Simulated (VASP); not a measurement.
# BeSe in VASP: how settings move the PBEsol single point

The PBEsol single point of BeSe (zincblende) is repeated with altered inputs. Which of them can be trusted?

Program: VASP 6.6.1. PAW datasets, plane waves. Computed at 0 K without zero-point motion; spin polarisation is off.

## Step 1: The cell

The cell comes from an earlier relaxation with r2SCAN in another program.

The symmetry is F-43m (No. 216, cubic); a = 5.162 Å in the conventional setting, 17.19 Å³ an atom. Near Be stand 4 Se at 2.24 Å; near Se stand 4 Be at 2.24 Å.

Coordinates:

```cif
data_structure
_symmetry_space_group_name_H-M 'P 1'
_symmetry_Int_Tables_number 1
_cell_length_a 3.6501
_cell_length_b 3.6501
_cell_length_c 3.6501
_cell_angle_alpha 60.000
_cell_angle_beta 60.000
_cell_angle_gamma 60.000
_cell_volume 34.39
loop_
_atom_site_label
_atom_site_type_symbol
_atom_site_fract_x
_atom_site_fract_y
_atom_site_fract_z
_atom_site_occupancy
Be1 Be 0.00000 0.00000 0.00000 1
Se1 Se 0.25000 0.25000 0.25000 1
```

## Step 2: The reference run

The input, INCAR:

```
ENCUT = 520.000000
SIGMA = 0.010000
EDIFF = 1.00e-07
GGA = PS
PREC = Accurate
IBRION = -1
ISIF = 2
ISMEAR = 0
NBANDS = 11
NELM = 120
NSW = 0
LASPH = .TRUE.
LCHARG = .TRUE.
LELF = .TRUE.
LWAVE = .FALSE.
LREAL = .FALSE.
```

The input, KPOINTS:

```
KPOINTS created by Atomic Simulation Environment
0
Gamma
8 8 8
0 0 0
```

The input, POSCAR:

```
Be Se
 1.0000000000000000
    -0.0000000000000000    2.5810353740689878    2.5810353740689878
     2.5810353740689878    0.0000000000000000    2.5810353740689878
     2.5810353740689878    2.5810353740689878    0.0000000000000000
 Be  Se
   1   1
Cartesian
  0.0000000000000000  0.0000000000000000  0.0000000000000000
  1.2905176870344939  1.2905176870344939  1.2905176870344939
```

A file KPOINTS_OPT adds named points for the levels; it doesn't enter the self-consistent loop.

Potentials: the recommended PBE PAW datasets, 8 valence electrons.

Launch:

```console
> mpirun -np 1 vasp_std
```

## Step 3: Altered input 1

The input, INCAR:

```
ENCUT = 520.000000
EDIFF = 1.00e-07
GGA = PS
PREC = Accurate
IBRION = -1
ISIF = 2
NBANDS = 11
NSW = 0
LASPH = .TRUE.
LCHARG = .FALSE.
LWAVE = .FALSE.
LREAL = .FALSE.
ISMEAR = -4
SIGMA = 0.2
NELM = 94
```

The input, KPOINTS:

```
KPOINTS created by Atomic Simulation Environment
0
Gamma
3 3 3
0 0 0
```

POSCAR is that of step 2.

## Step 4: Altered input 2

The input, INCAR:

```
ENCUT = 520.000000
SIGMA = 0.010000
EDIFF = 1.00e-07
GGA = PS
PREC = Accurate
IBRION = -1
ISIF = 2
ISMEAR = 0
NBANDS = 11
NSW = 0
LASPH = .TRUE.
LCHARG = .FALSE.
LWAVE = .FALSE.
LREAL = .FALSE.
NELM = 77
IMIX = 1
AMIX = 3.0
BMIX = 0.0001
```

KPOINTS is that of step 2.

POSCAR is that of step 2.

Q: Predict the outcome of this session. Wanted: for each run, changed; ending; energy change; pressure; electronic steps; usable.

**Answer**, as computed:

| run | changed | ending | energy change (meV/atom) | pressure (GPa) | gap on the mesh (eV; negative: overlap) | electronic steps | time | usable |
| --- | --- | --- | --- | --- | --- | --- | --- | --- |
| ref. | – | converged | 0 | -1.2 | 2.49 | 12 | 12 s | yes |
| 1 | ISMEAR = -4, SIGMA = 0.2, NELM = 94, mesh 3×3×3 | converged | 147.6 | 0.7 | 3.07 | 12 | 4.7 s | no |
| 2 | IMIX = 1, AMIX = 3, BMIX = 0.0001 | crashed | – | – | – | 11 | 12 s | no |

**Reading.** Of 2 altered inputs, 1 gave no result, 1 ended normally on a faulty or unsound input.

Cost: 3 timed runs behind this (inputs of 2 atoms; 1 unconverged or failed) lasted 4.7 to 12 s of wall time each, on one MPI rank of Intel Xeon Platinum 8488C. For example: PBEsol single point, 12 s. The hosts were shared, so the times are rough.
